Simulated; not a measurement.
# Hafnium, hcp under LDA: convergence with the Fermi-Dirac smearing, part 2 of 2

Aim: find which Fermi-Dirac smearing width is enough for energy and pressure. The geometry was relaxed under LDA beforehand and stays fixed; 6 values are run, from 0.01 to 1.0 eV. Wanted are the values from which on the energy stays within 10 and 1 meV/atom, and the pressure within 0.5 GPa, of the narrowest run. Within the series other settings stay, but some runs also write fields, which adds to their time. Spin polarisation is left out.

DFT LDA, plane waves with PAW, scalar-relativistic.

**5. Width 0.3 eV**

The run at 0.3 eV.

input.yaml reads:

```yaml
crystal:
  lattice:
    - [3.1183974891, 0.0, 0.0]
    - [-1.5591987445, 2.7006114446, 0.0]
    - [0.0, 0.0, 4.9475473504]
  atoms:
    - { symbol: Hf, position: [0.3333333333, 0.6666666667, 0.25] }
    - { symbol: Hf, position: [0.6666666667, 0.3333333333, 0.75] }
hamiltonian:
  xc: lda
  pseudopotentials:
    kind: paw
    paw:
      Hf: "pseudopotentials/Hf.paw"
basis:
  ecutwfc: 420
  fft_grid_basis: typed
kpoints:
  mp_grid: { grid: [12, 12, 7], shift: [0, 0, 0] }
magnetization:
  spin_polarized: false
scf:
  occupations: { method: fermi_dirac, width: 0.3 }
  lower_state_search: "off"
output:
  stress: true
```

Run with:

```sh
$ dft run input.yaml --threads 2 --pin off --max-ram 5120MiB --backend cpu --events-out ev --progress --plain --runs-dir out
```

Output:

```text
Warning: <dir> the record states the generating functional pbe (its physics header spells it `PBE`), which answers neither for hamiltonian.xc's functional nor for the lda family's — results may be inconsistent (PPs are generated against a specific XC)
Warning: RAYON_NUM_THREADS=2 ignored (pool sized by the plan → 2); use --threads N
band count auto-derived: 34 (N_el = 52.0; filled up to band 26; 32 by the electrons, moments and atoms)
Engine: dft, aarch64-unknown-linux-gnu
Pseudopotentials: kind: paw
Pseudopotential: Hf, paw, valence charge 26, recommended cutoff 420 eV (normal), <dir>
Functional definition: SPW92
  exchange = slater_x
  correlation = pw_c
Crystal: 2 atoms, lattice volume = 41.666 Å³
Basis set: ecut = 420 eV, 809 PW (Γ)
Bands: 34, of which v1, the nominal top of the filled ones, is band 26 counted from 1 (25 counted from 0)
Symmetry: 24 space group operations
Space group: P63/mmc (ITA 194), of the structure as read, at distance tolerance 3.5e-5 Å
k-points: 76 of 1008
Non-local potential: Hf, projectors of the file, l = 0: 3, l = 1: 2, l = 2: 2, l = 3: 3
PAW form: soft (Blöchl's): semilocal exchange-correlation on the pseudo side does not see the compensation charge
PAW frozen core: Hf, regenerated for the run's functional, and the local potential with it (the file was generated under x = pbe(κ = 0.804, μ = 0.2195149727645171), c = pbe(β = 0.06672455060314922))
PAW one-centre angular grid: Hf, 590 points (default); XC on 64 Gauss nodes
Initial density: superposition of atomic densities (neutral atoms: chi_scale 0, normalization atom), corrected by the library's trained network
Initial wavefunctions: pseudopotential atomic-orbital guess
Functional: x = slater, c = lda
SCF iter   1: F=—  HF=-30954.003764 eV  |F-HF|=—  |Δ(HF+E_count)|=         —  Δρ=4.94e-3  dr2=5.55e-3  ethr=1.77e-3  ⟨swp⟩=4.2  Hψ=8361  notcnv=0
preconditioner: auto → Kerker (q_TF=auto, 2.831 Å⁻¹)  [metal: Δε(μ)=0.024 eV  Ē_g=18.685 eV  σ=0.300 eV  W_gap=0.02  n_scr=22 (ndim 8)  ℏωp=39.9 eV  f_vac=0.000  D(μ)=2.06/eV (n_scr^D=22)]
SCF iter   2: F=—  HF=-30954.002945 eV  |F-HF|=—  |Δ(HF+E_count)|=   8.19e-4  Δρ=3.07e-3  dr2=2.31e-3  ethr=1.07e-5  ⟨swp⟩=2.1  Hψ=4569  notcnv=0
SCF iter   3: F=—  HF=-30954.002914 eV  |F-HF|=—  |Δ(HF+E_count)|=   3.09e-5  Δρ=1.14e-3  dr2=5.00e-4  ethr=4.45e-6  ⟨swp⟩=2.0  Hψ=3658  notcnv=0
SCF iter   4: F=—  HF=-30954.002631 eV  |F-HF|=—  |Δ(HF+E_count)|=   2.83e-4  Δρ=3.03e-4  dr2=1.61e-5  ethr=9.62e-7  ⟨swp⟩=2.0  Hψ=4334  notcnv=0
SCF iter   5: F=—  HF=-30954.002613 eV  |F-HF|=—  |Δ(HF+E_count)|=   1.77e-5  Δρ=3.15e-5  dr2=1.83e-7  ethr=3.10e-8  ⟨swp⟩=2.0  Hψ=4614  notcnv=0
SCF iter   6: F=-30954.002612 eV  HF=-30954.002612 eV  |F-HF|=1.86e-8  |Δ(HF+E_count)|=   3.45e-7  Δρ=9.33e-6  dr2=2.56e-8  ethr=1.92e-10  ⟨swp⟩=5.2  Hψ=10682  notcnv=0
SCF 1 converged in 6 iterations: F = -30954.002612 eV  dr2 = 2.56e-8
SCF converged after 6 iterations
Free energy (F): -30954.002612 eV
Harris-Foulkes:  -30954.002612 eV  (|F-HF|=1.86e-8)
Internal energy: -30953.368400 eV  (E = F + TS)
E sigma→0 (E₀):  -30953.685506 eV
Entropy (-TS):   -0.634212 eV (-317.106 meV/atom)
Fermi energy:    21.059185 eV
--- Per-component energies (eV) ---
  E_band       = 145.215426
  E_kinetic    = 855.881272
  E_local      = -9791.122647  (includes V_loc(G=0)·N_el)
  E_nonlocal   = -2465.069712
  E_hartree    = 4628.408906
  E_xc         = -597.196191
  E_vxc        = -535.738952  (∫ρ·V_xc dr)
  E_paw        = -13373.164668  (= ΣΔE_a)
  E_vpaw       = 2824.429794  (= ΣTr[D̂ρ^β])
  E_aug_tail   = -0.000003  (compensation charges beyond the density's cutoff)
  E_ewald      = -10216.019841
  E_core_change = 4.914485  (= ΣΔE_core)
  E_smearing   = -0.634212  (= −TS)
  E_closure    = 0.000000  (closes the sum)
  Σ components = -30954.002612   (vs F -30954.002612, Δ=0.00e0)
--- Stress (GPa, compression-positive) ---
        0.489303       0.000000       0.000000
       -0.000000       0.489303      -0.000000
        0.000000      -0.000000       2.245523
  P = ⅓ Tr σ = 1.0747 GPa (10.747 kbar)
```

It took 1.9 s on 2 threads of Arm Neoverse V2, shared host; peak memory 0.36 GiB.

**6. Width 0.6 eV**

The run at 0.6 eV.

Changes to input.yaml since step 5:

```diff
@@ -22,3 +22,3 @@
 scf:
-  occupations: { method: fermi_dirac, width: 0.3 }
+  occupations: { method: fermi_dirac, width: 0.6 }
   lower_state_search: "off"
```

Run with:

```sh
$ dft run input.yaml --threads 2 --pin off --max-ram 5120MiB --backend cpu --events-out ev --progress --plain --runs-dir out
```

Output:

```text
Warning: <dir> the record states the generating functional pbe (its physics header spells it `PBE`), which answers neither for hamiltonian.xc's functional nor for the lda family's — results may be inconsistent (PPs are generated against a specific XC)
Warning: RAYON_NUM_THREADS=2 ignored (pool sized by the plan → 2); use --threads N
band count auto-derived: 37 (N_el = 52.0; filled up to band 26; 32 by the electrons, moments and atoms)
Engine: dft, aarch64-unknown-linux-gnu
Pseudopotentials: kind: paw
Pseudopotential: Hf, paw, valence charge 26, recommended cutoff 420 eV (normal), <dir>
Functional definition: SPW92
  exchange = slater_x
  correlation = pw_c
Crystal: 2 atoms, lattice volume = 41.666 Å³
Basis set: ecut = 420 eV, 809 PW (Γ)
Bands: 37, of which v1, the nominal top of the filled ones, is band 26 counted from 1 (25 counted from 0)
Symmetry: 24 space group operations
Space group: P63/mmc (ITA 194), of the structure as read, at distance tolerance 3.5e-5 Å
k-points: 76 of 1008
Non-local potential: Hf, projectors of the file, l = 0: 3, l = 1: 2, l = 2: 2, l = 3: 3
PAW form: soft (Blöchl's): semilocal exchange-correlation on the pseudo side does not see the compensation charge
PAW frozen core: Hf, regenerated for the run's functional, and the local potential with it (the file was generated under x = pbe(κ = 0.804, μ = 0.2195149727645171), c = pbe(β = 0.06672455060314922))
PAW one-centre angular grid: Hf, 590 points (default); XC on 64 Gauss nodes
Initial density: superposition of atomic densities (neutral atoms: chi_scale 0, normalization atom), corrected by the library's trained network
Initial wavefunctions: pseudopotential atomic-orbital guess
Functional: x = slater, c = lda
SCF iter   1: F=—  HF=-30954.999049 eV  |F-HF|=—  |Δ(HF+E_count)|=         —  Δρ=7.92e-3  dr2=2.27e-2  ethr=1.77e-3  ⟨swp⟩=4.2  Hψ=9090  notcnv=0
preconditioner: auto → Kerker (q_TF=auto, 2.831 Å⁻¹)  [metal: Δε(μ)=0.024 eV  Ē_g=20.832 eV  σ=0.600 eV  W_gap=0.01  n_scr=22 (ndim 8)  ℏωp=39.9 eV  f_vac=0.000  D(μ)=2.25/eV (n_scr^D=22)]
SCF iter   2: F=—  HF=-30954.994687 eV  |F-HF|=—  |Δ(HF+E_count)|=   4.36e-3  Δρ=5.18e-3  dr2=9.81e-3  ethr=4.37e-5  ⟨swp⟩=2.0  Hψ=4661  notcnv=0
SCF iter   3: F=—  HF=-30954.993581 eV  |F-HF|=—  |Δ(HF+E_count)|=   1.11e-3  Δρ=1.84e-3  dr2=1.55e-3  ethr=1.89e-5  ⟨swp⟩=2.0  Hψ=3984  notcnv=0
SCF iter   4: F=—  HF=-30954.991932 eV  |F-HF|=—  |Δ(HF+E_count)|=   1.65e-3  Δρ=4.39e-4  dr2=3.01e-5  ethr=2.97e-6  ⟨swp⟩=2.0  Hψ=4878  notcnv=0
SCF iter   5: F=—  HF=-30954.991912 eV  |F-HF|=—  |Δ(HF+E_count)|=   2.06e-5  Δρ=6.66e-5  dr2=1.23e-6  ethr=5.78e-8  ⟨swp⟩=2.0  Hψ=5032  notcnv=0
SCF iter   6: F=—  HF=-30954.991909 eV  |F-HF|=—  |Δ(HF+E_count)|=   2.32e-6  Δρ=1.90e-5  dr2=1.79e-7  ethr=2.37e-9  ⟨swp⟩=2.9  Hψ=5763  notcnv=0
SCF iter   7: F=-30954.991909 eV  HF=-30954.991909 eV  |F-HF|=2.23e-8  |Δ(HF+E_count)|=   3.41e-8  Δρ=5.26e-6  dr2=1.35e-8  ethr=1.92e-10  ⟨swp⟩=4.7  Hψ=9638  notcnv=0
SCF 1 converged in 7 iterations: F = -30954.991909 eV  dr2 = 1.35e-8
SCF converged after 7 iterations
Free energy (F): -30954.991909 eV
Harris-Foulkes:  -30954.991909 eV  (|F-HF|=2.23e-8)
Internal energy: -30952.357849 eV  (E = F + TS)
E sigma→0 (E₀):  -30953.674879 eV
Entropy (-TS):   -2.634060 eV (-1317.030 meV/atom)
Fermi energy:    21.010019 eV
--- Per-component energies (eV) ---
  E_band       = 149.129990
  E_kinetic    = 857.874111
  E_local      = -9794.871307  (includes V_loc(G=0)·N_el)
  E_nonlocal   = -2465.095552
  E_hartree    = 4631.441305
  E_xc         = -597.323561
  E_vxc        = -535.916620  (∫ρ·V_xc dr)
  E_paw        = -13373.277487  (= ΣΔE_a)
  E_vpaw       = 2824.251884  (= ΣTr[D̂ρ^β])
  E_aug_tail   = -0.000003  (compensation charges beyond the density's cutoff)
  E_ewald      = -10216.019841
  E_core_change = 4.914485  (= ΣΔE_core)
  E_smearing   = -2.634060  (= −TS)
  E_closure    = 0.000000  (closes the sum)
  Σ components = -30954.991909   (vs F -30954.991909, Δ=0.00e0)
--- Stress (GPa, compression-positive) ---
        3.397879       0.000000       0.000000
        0.000000       3.397879      -0.000000
        0.000000      -0.000000       7.300638
  P = ⅓ Tr σ = 4.6988 GPa (46.988 kbar)
```

Wall time 2.2 s (2 threads of Arm Neoverse V2, shared host); peak memory 0.37 GiB.

**7. Width 1.0 eV**

The run at 1.0 eV.

Changes to input.yaml since step 6:

```diff
@@ -22,3 +22,3 @@
 scf:
-  occupations: { method: fermi_dirac, width: 0.6 }
+  occupations: { method: fermi_dirac, width: 1.0 }
   lower_state_search: "off"
```

Run with:

```sh
$ dft run input.yaml --threads 2 --pin off --max-ram 5120MiB --backend cpu --events-out ev --progress --plain --runs-dir out
```

Output:

```text
Warning: <dir> the record states the generating functional pbe (its physics header spells it `PBE`), which answers neither for hamiltonian.xc's functional nor for the lda family's — results may be inconsistent (PPs are generated against a specific XC)
Warning: RAYON_NUM_THREADS=2 ignored (pool sized by the plan → 2); use --threads N
band count auto-derived: 42 (N_el = 52.0; filled up to band 26; 32 by the electrons, moments and atoms)
Engine: dft, aarch64-unknown-linux-gnu
Pseudopotentials: kind: paw
Pseudopotential: Hf, paw, valence charge 26, recommended cutoff 420 eV (normal), <dir>
Functional definition: SPW92
  exchange = slater_x
  correlation = pw_c
Crystal: 2 atoms, lattice volume = 41.666 Å³
Basis set: ecut = 420 eV, 809 PW (Γ)
Bands: 42, of which v1, the nominal top of the filled ones, is band 26 counted from 1 (25 counted from 0)
Symmetry: 24 space group operations
Space group: P63/mmc (ITA 194), of the structure as read, at distance tolerance 3.5e-5 Å
k-points: 76 of 1008
Non-local potential: Hf, projectors of the file, l = 0: 3, l = 1: 2, l = 2: 2, l = 3: 3
PAW form: soft (Blöchl's): semilocal exchange-correlation on the pseudo side does not see the compensation charge
PAW frozen core: Hf, regenerated for the run's functional, and the local potential with it (the file was generated under x = pbe(κ = 0.804, μ = 0.2195149727645171), c = pbe(β = 0.06672455060314922))
PAW one-centre angular grid: Hf, 590 points (default); XC on 64 Gauss nodes
Initial density: superposition of atomic densities (neutral atoms: chi_scale 0, normalization atom), corrected by the library's trained network
Initial wavefunctions: pseudopotential atomic-orbital guess
Functional: x = slater, c = lda
SCF iter   1: F=—  HF=-30957.249371 eV  |F-HF|=—  |Δ(HF+E_count)|=         —  Δρ=1.26e-2  dr2=6.52e-2  ethr=1.77e-3  ⟨swp⟩=5.7  Hψ=11394  notcnv=0
preconditioner: auto → Kerker (q_TF=auto, 2.831 Å⁻¹)  [metal: Δε(μ)=0.011 eV  Ē_g=24.137 eV  σ=1.000 eV  W_gap=0.00  n_scr=22 (ndim 8)  ℏωp=39.9 eV  f_vac=0.000  D(μ)=2.12/eV (n_scr^D=22)]
SCF iter   2: F=—  HF=-30957.235627 eV  |F-HF|=—  |Δ(HF+E_count)|=   1.37e-2  Δρ=8.35e-3  dr2=2.80e-2  ethr=1.25e-4  ⟨swp⟩=1.0  Hψ=3800  notcnv=0
SCF iter   3: F=—  HF=-30957.231236 eV  |F-HF|=—  |Δ(HF+E_count)|=   4.39e-3  Δρ=2.98e-3  dr2=4.17e-3  ethr=5.38e-5  ⟨swp⟩=2.0  Hψ=4259  notcnv=0
SCF iter   4: F=—  HF=-30957.226489 eV  |F-HF|=—  |Δ(HF+E_count)|=   4.75e-3  Δρ=5.96e-4  dr2=6.27e-5  ethr=8.01e-6  ⟨swp⟩=2.0  Hψ=5362  notcnv=0
SCF iter   5: F=—  HF=-30957.226499 eV  |F-HF|=—  |Δ(HF+E_count)|=   1.04e-5  Δρ=1.38e-4  dr2=5.38e-6  ethr=1.21e-7  ⟨swp⟩=2.0  Hψ=5306  notcnv=0
SCF iter   6: F=—  HF=-30957.226492 eV  |F-HF|=—  |Δ(HF+E_count)|=   6.78e-6  Δρ=3.44e-5  dr2=5.17e-7  ethr=1.03e-8  ⟨swp⟩=2.1  Hψ=4883  notcnv=0
SCF iter   7: F=—  HF=-30957.226492 eV  |F-HF|=—  |Δ(HF+E_count)|=   2.37e-8  Δρ=1.07e-5  dr2=4.74e-8  ethr=1.92e-10  ⟨swp⟩=5.0  Hψ=10571  notcnv=0
SCF iter   8: F=-30957.226492 eV  HF=-30957.226492 eV  |F-HF|=6.84e-10  |Δ(HF+E_count)|=   3.45e-8  Δρ=1.99e-6  dr2=1.85e-9  ethr=9.11e-11  ⟨swp⟩=4.6  Hψ=10173  notcnv=0
SCF 1 converged in 8 iterations: F = -30957.226492 eV  dr2 = 1.85e-9
SCF converged after 8 iterations
Free energy (F): -30957.226492 eV
Harris-Foulkes:  -30957.226492 eV  (|F-HF|=6.84e-10)
Internal energy: -30950.558676 eV  (E = F + TS)
E sigma→0 (E₀):  -30953.892584 eV
Entropy (-TS):   -6.667817 eV (-3333.908 meV/atom)
Fermi energy:    20.968233 eV
--- Per-component energies (eV) ---
  E_band       = 156.285949
  E_kinetic    = 861.258472
  E_local      = -9801.448292  (includes V_loc(G=0)·N_el)
  E_nonlocal   = -2465.267414
  E_hartree    = 4636.734455
  E_xc         = -597.442849
  E_vxc        = -536.116453  (∫ρ·V_xc dr)
  E_paw        = -13373.287689  (= ΣΔE_a)
  E_vpaw       = 2824.387944  (= ΣTr[D̂ρ^β])
  E_aug_tail   = -0.000003  (compensation charges beyond the density's cutoff)
  E_ewald      = -10216.019841
  E_core_change = 4.914485  (= ΣΔE_core)
  E_smearing   = -6.667817  (= −TS)
  E_closure    = -0.000000  (closes the sum)
  Σ components = -30957.226492   (vs F -30957.226492, Δ=0.00e0)
--- Stress (GPa, compression-positive) ---
        9.208892       0.000000       0.000000
       -0.000000       9.208892      -0.000000
        0.000000      -0.000000      13.869027
  P = ⅓ Tr σ = 10.7623 GPa (107.623 kbar)
```

It took 2.7 s on 2 threads of Arm Neoverse V2, shared host; peak memory 0.38 GiB.

**8. The series**

Differences are taken from the run at 0.01 eV.

| smearing (eV) | F (meV/atom) | E(σ → 0) (meV/atom) | P (GPa) | SCF cycles | CPU time |
| --- | --- | --- | --- | --- | --- |
| 0.01 | 0.00 | 0.00 | 0.12 | 6 | 3.3 s |
| 0.03 | -1.39 | -0.08 | 0.04 | 6 | 5.1 s |
| 0.2 | -60.17 | 3.70 | 0.34 | 6 | 3.5 s |
| 0.3 | -144.90 | 13.48 | 1.07 | 6 | 3.6 s |
| 0.6 | -639.55 | 18.79 | 4.70 | 7 | 4.2 s |
| 1.0 | -1756.84 | -90.06 | 10.76 | 8 | 5.1 s |

**9. Summary of results**

This closing draws on all 2 parts.

```
                                           quantity                       value
       E(σ → 0) stays within 10 meV/atom of 0.01 eV                up to 0.2 eV
                   E(σ → 0) stays within 1 meV/atom               up to 0.03 eV
                      pressure stays within 0.5 GPa                up to 0.2 eV
                                pressure at 0.01 eV                    0.12 GPa
energy of a separate run on a finer mesh (19×19×11)  -1.2 meV/atom from 0.01 eV
```

What this shows: At 1.0 eV the energy differs by -90.1 meV/atom and the pressure by +10.6 GPa. The free energy F moves by -1756.8 meV/atom over the range, and the estimate for σ → 0 by -90.1. With this scheme F falls about as the square of the width. The mesh (12×12×7) is fixed, so the narrowest widths carry a k-point error of their own. The yardstick itself is unsettled by 1.2 meV/atom against the finer mesh, so the thresholds above hold only within this series, and wider smearing, which averages over more states, can land nearer the fine-mesh value than the narrowest does. The cell taken over is 7 % smaller than the measured one (22.38 Å³/atom, COD).
